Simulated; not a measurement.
## Which arrangement of a defect in rocksalt LiF is lowest?

Calculated with an electronic-structure code (density functional theory, PAW, plane waves); no spin–orbit coupling unless a column names it. Supercell F32Li32Zn, charge +2, a = 8.015 Å, b = 8.015 Å, c = 8.015 Å, α = 90.00°, β = 90.00°, γ = 90.00°, the single k point (¼, ¼, ¼) without its symmetry partners. All starts hold the same atoms, so total energies compare directly. Each was relaxed with PBEsol in a fixed cell; other functionals are single points on PBEsol atoms.

Starts (places in fractions of the cell):
- start 1: Zn started at a second open point at (0.375, 0.375, 0.375)
- start 2: an added Zn started as a split pair with a F atom at (0.250, 0.500, 0.500)
- start 3: Zn started on a Li site and Li started in the widest void, 3.32 Å apart on the ideal sites at (0.500, 0.500, 0.500; 0.125, 0.375, 0.375)
- start 4: Zn started on a F site and F started in the widest void, 3.32 Å apart on the ideal sites at (0.250, 0.500, 0.500; 0.125, 0.125, 0.375)
- start 5: Zn started midway between two neighbours at (0.375, 0.500, 0.500)
- start 6: Zn started in the widest void at (0.125, 0.375, 0.375)
- start 7: an added Zn started as a split pair with a Li atom at (0.500, 0.500, 0.500)

Question: Which start is likely to end lowest, and by about how much?

Answer: PBEsol: start 3, by 0.48 eV over the next; r²SCAN: start 3, by 0.53 eV over the next.

```
  start  PBEsol energy above the lowest (eV)  r²SCAN energy above the lowest (eV)  moment (μB; PBEsol, r²SCAN)    nearest atoms at the end (Å)
start 1                                 1.56                                 1.72                  0 (no spin)  F 1.85, F 1.85, F 1.86, F 1.86
start 2                                 1.64                                 1.78                  0 (no spin)  F 1.81, F 1.81, F 2.13, F 2.13
start 3                                 0.00                                 0.00                  0 (no spin)  F 2.00, F 2.00, F 2.00, F 2.01
start 4                                 0.48                                 0.53                  0 (no spin)  F 1.93, F 1.93, F 1.93, F 2.11
start 5                                 0.48                                 0.53                  0 (no spin)  F 1.93, F 1.93, F 1.93, F 2.11
start 6                                 1.56                                 1.72                  0 (no spin)  F 1.85, F 1.85, F 1.85, F 1.85
start 7                                 0.48                                 0.53                  0 (no spin)  F 1.93, F 1.93, F 1.93, F 2.11
```

The functionals agree on the lowest. By r²SCAN the Boltzmann weight of the second against the lowest is about 0.002 at 1000 K, before site counts and vibrations. In start 4, start 5 an atom moved over 1.2 Å, so the end is another structure than the start's name says.

Nearest atoms count from the first placed atom, else from the first vacant site. Each end is a point of small forces, not tested as a minimum, and a lower structure may exist that no start reached.

Wall time of the runs with 65 atoms in the input: r2SCAN single point (7 runs), 7 to 21 s each; PBEsol relaxation (7 runs), 12 s to 2 min each. They ran on 8 threads of various AMD EPYC, Arm Neoverse and Intel Xeon processors. Launch command: `dft run in.yaml --threads 8 --pin off --max-ram 13300MiB --runs-dir r --events-out ev --progress --plain`. This isn't a like-for-like benchmark. The hosts were shared, and the program was a development build.
